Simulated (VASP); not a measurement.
# MgF2 (distorted fluorite), PBE single-point calculation: the unnamed code's output and VASP's

```cif
data_structure
_symmetry_space_group_name_H-M 'P 1'
_symmetry_Int_Tables_number 1
_cell_length_a 3.4821
_cell_length_b 3.4928
_cell_length_c 3.5195
_cell_angle_alpha 61.381
_cell_angle_beta 60.759
_cell_angle_gamma 60.681
_cell_volume 30.91
loop_
_atom_site_label
_atom_site_type_symbol
_atom_site_fract_x
_atom_site_fract_y
_atom_site_fract_z
_atom_site_occupancy
Mg1 Mg 0.95670 0.00420 0.99860 1
F1 F 0.26690 0.21620 0.24820 1
F2 F 0.80060 0.71880 0.75040 1
```

The unnamed code printed

```
SCF 1 converged in 6 iterations: F = -3544.947741 eV  dr2 = 3.46e-8
  greatest PAW one-centre occupation: 1.000 electrons in one spin orbital (limit 2), on the Mg atom at site 0 (counted from 0), in its partial waves of l = 0
SCF converged after 6 iterations
Free energy (F): -3544.947741 eV
Harris-Foulkes:  -3544.947741 eV  (|F-HF|=3.83e-8)
Internal energy: -3544.947741 eV  (E = F + TS)
E sigma→0 (E₀):  -3544.947741 eV
Fermi energy:    6.961922 eV
--- Per-component energies (eV) ---
  E_band       = -388.509439
  E_kinetic    = 494.237040
  E_local      = -2509.857953  (includes V_loc(G=0)·N_el)
  E_nonlocal   = 241.887232
  E_hartree    = 895.659948
  E_xc         = -190.566797
  E_vxc        = -244.570074  (∫ρ·V_xc dr)
  E_paw        = -694.411053  (= ΣΔE_a)
  E_vpaw       = -161.523975  (= ΣTr[D̂ρ^β])
  E_aug_tail   = 0.004143  (compensation charges beyond the density's cutoff)
  E_ewald      = -1781.900301
  E_smearing   = -0.000000  (= −TS)
  E_closure    = -0.000000  (closes the sum)
  Σ components = -3544.947741   (vs F -3544.947741, Δ=0.00e0)
--- Forces (eV/Å), atoms counted from 1 ---
  atom   1  Mg    -0.06515047     0.69467222     0.49851396
  atom   2  F      0.32043454     0.03327636     0.09109402
  atom   3  F     -0.25527124    -0.72797091    -0.58962833
  max |Σ_I F_I| component: 2.23e-5 eV/Å
--- Stress (GPa, compression-positive) ---
        5.367637      -0.834759      -0.152750
       -0.834760       3.427694       1.830495
       -0.152749       1.830496       4.444042
  P = ⅓ Tr σ = 4.4131 GPa (44.131 kbar)
--- Band table (eV; the first three rows and the last of 260) ---
  k-point 0: bands = ["-67.9962", "-34.7573", "-34.7535", "-34.7323", "-17.4967", "-15.6778", "1.1384", "1.1516", "1.2463", "3.0151", "3.2030", "3.2376", "10.0356", "18.3038", "18.6483", "19.1552"]
  k-point 1: bands = ["-67.9961", "-34.7578", "-34.7556", "-34.7328", "-17.4203", "-15.7429", "1.1333", "1.1950", "1.2921", "2.8676", "3.0044", "3.1153", "10.5604", "17.7347", "18.9472", "19.4608"]
  k-point 2: bands = ["-67.9958", "-34.7615", "-34.7582", "-34.7338", "-17.2070", "-15.9281", "1.1330", "1.3219", "1.4129", "2.3304", "2.7111", "2.8610", "11.8441", "16.8529", "19.6102", "20.1394"]
  k-point 259: bands = ["-67.9952", "-34.7621", "-34.7560", "-34.7513", "-16.6499", "-16.3975", "0.9964", "1.4637", "1.7046", "1.8775", "2.2013", "2.2541", "14.9901", "15.1288", "21.0904", "21.2166"]
```

The two codes use different PAW datasets and cutoffs. VASP's cell holds 16 valence electrons and the unnamed code's 24. The unnamed code's stress includes a Pulay correction; VASP's doesn't.

Problem. What does VASP give for the same cell and level of theory?

Solution. gap between bands v and c on the k mesh 6.12 eV; least direct gap on the k mesh 6.76 eV; pressure 3.5 GPa; largest force 0.97 eV/Å.

From OUTCAR

```
k-points           NKPTS =    260   k-points in BZ     NKDIM =    260   number of bands    NBANDS=     15

   NELECT =      16.0000    total number of electrons

   dimension x,y,z NGX =    28 NGY =   28 NGZ =   28
   dimension x,y,z NGXF=    56 NGYF=   56 NGZF=   56

  energy-cutoff  :      520.00
  volume of cell :       30.91
      direct lattice vectors                 reciprocal lattice vectors
    -0.018500000  2.465300000  2.459100000    -0.200097864  0.202683119  0.201953355
     2.463000000 -0.035800000  2.476300000     0.202867046 -0.197176915  0.199200231
     2.478600000  2.498200000 -0.051400000     0.200369828  0.197448712 -0.196439132

 k-points in reciprocal lattice and weights: KPOINTS created by Atomic Simulation Env
   0.00000000  0.00000000  0.00000000       0.002
   0.12500000  0.00000000 -0.00000000       0.004
   0.25000000  0.00000000 -0.00000000       0.004
   0.37500000  0.00000000  0.00000000       0.004
   0.50000000  0.00000000 -0.00000000       0.002
   0.00000000  0.12500000  0.00000000       0.004
   0.12500000  0.12500000  0.00000000       0.004
   0.25000000  0.12500000 -0.00000000       0.004
   ...

 E-fermi :   0.5113

 k-point     1 :       0.0000    0.0000    0.0000
  band No.  band energies     occupation
      1     -21.3629      2.00000
      2     -19.5375      2.00000
      3      -2.7216      2.00000
      4      -2.7094      2.00000
      5      -2.6145      2.00000
      6      -0.8457      2.00000
      7      -0.6551      2.00000
      8      -0.6199      2.00000
      9       6.1362      0.00000
     10      14.3951      0.00000
     11      14.7402      0.00000
     12      15.2462      0.00000
     13      18.4241      0.00000
     14      18.5751      0.00000
     15      21.0606      0.00000

 k-point     2 :       0.1250    0.0000   -0.0000
  band No.  band energies     occupation
      1     -21.2881      2.00000
      2     -19.6001      2.00000
      3      -2.6878      2.00000
      4      -2.6651      2.00000
      5      -2.6163      2.00000
      6      -1.0158      2.00000
      7      -0.8485      2.00000
      8      -0.7485      2.00000
      9       6.6768      0.00000
     10      14.1865      0.00000
     11      14.7329      0.00000
     12      15.3919      0.00000
     13      18.4343      0.00000
     14      18.5988      0.00000
     15      21.9494      0.00000

 k-point     3 :       0.2500    0.0000   -0.0000
  band No.  band energies     occupation
      1     -21.0797      2.00000
      2     -19.7794      2.00000
      3      -2.6733      2.00000
      4      -2.5458      2.00000
      5      -2.5195      2.00000
      6      -1.5593      2.00000
      7      -1.1612      2.00000
      8      -1.0243      2.00000
      9       7.9914      0.00000
     10      13.2381      0.00000
     11      15.3827      0.00000
     12      16.0639      0.00000
     13      18.3937      0.00000
     14      18.6431      0.00000
     15      22.4084      0.00000

 k-point     4 :       0.3750    0.0000    0.0000
  band No.  band energies     occupation
      1     -20.7840      2.00000
      2     -20.0445      2.00000
      3      -2.6915      2.00000
      4      -2.3618      2.00000
      5      -2.3141      2.00000
      6      -2.0495      2.00000
      7      -1.5166      2.00000
      8      -1.3609      2.00000
      9       9.5772      0.00000
     10      12.2598      0.00000
     11      16.2250      0.00000
     12      17.0231      0.00000
     13      18.2620      0.00000
     14      18.5143      0.00000
     15      21.8595      0.00000

 k-point     5 :       0.5000    0.0000   -0.0000
  band No.  band energies     occupation
      1     -20.5469      2.00000
      2     -20.2685      2.00000
      3      -2.6845      2.00000
      4      -2.3240      2.00000
      5      -2.2193      2.00000
      6      -2.0679      2.00000
      7      -1.7660      2.00000
      8      -1.5510      2.00000
      9      10.8885      0.00000
     10      11.2581      0.00000
     11      16.6809      0.00000
     12      17.7730      0.00000
     13      18.0982      0.00000
     14      18.1785      0.00000
     15      21.6518      0.00000

 k-point     6 :       0.0000    0.1250    0.0000
  band No.  band energies     occupation
      1     -21.2874      2.00000
      2     -19.6022      2.00000
      3      -2.7249      2.00000
      4      -2.6657      2.00000
      5      -2.5760      2.00000
      6      -1.0009      2.00000
      7      -0.8764      2.00000
      8      -0.7229      2.00000
      9       6.6698      0.00000
     10      13.9785      0.00000
     11      14.8006      0.00000
     12      15.6025      0.00000
     13      18.4742      0.00000
     14      18.5856      0.00000
     15      21.8396      0.00000

 ...

  Total        0.8677620      0.4868674      0.6857318     -0.1696348      0.3611443     -0.0347921
  in kB       44.9834135     25.2384376     35.5472568     -8.7936004     18.7211509     -1.8035657
  external PRESSURE =      35.2563693 kB  Pullay stress =       0.0000000 kB

 POSITION                                       TOTAL-FORCE (eV/Angst)
 -----------------------------------------------------------------------------------
      2.46778      4.85310      2.31169        -0.064526      0.699210      0.503198
      1.14275      1.27030      1.17895         0.321512      0.031304      0.089171
      3.61553      3.82264      3.71015        -0.256987     -0.730514     -0.592369
 -----------------------------------------------------------------------------------
    total drift:                                0.000138     -0.000319      0.000070

  FREE ENERGIE OF THE ION-ELECTRON SYSTEM (eV)
  ---------------------------------------------------
  free  energy   TOTEN  =       -15.1575166343 eV

  energy  without entropy=      -15.1575166343  energy(sigma->0) =      -15.15751663
```

Cost: the PBE single point behind this (3 atoms in its input) took 1.9 min on one MPI rank of Intel Xeon Platinum 8488C. The command was `mpirun -np 1 vasp_std`. The host was shared with other jobs, which can slow a run.
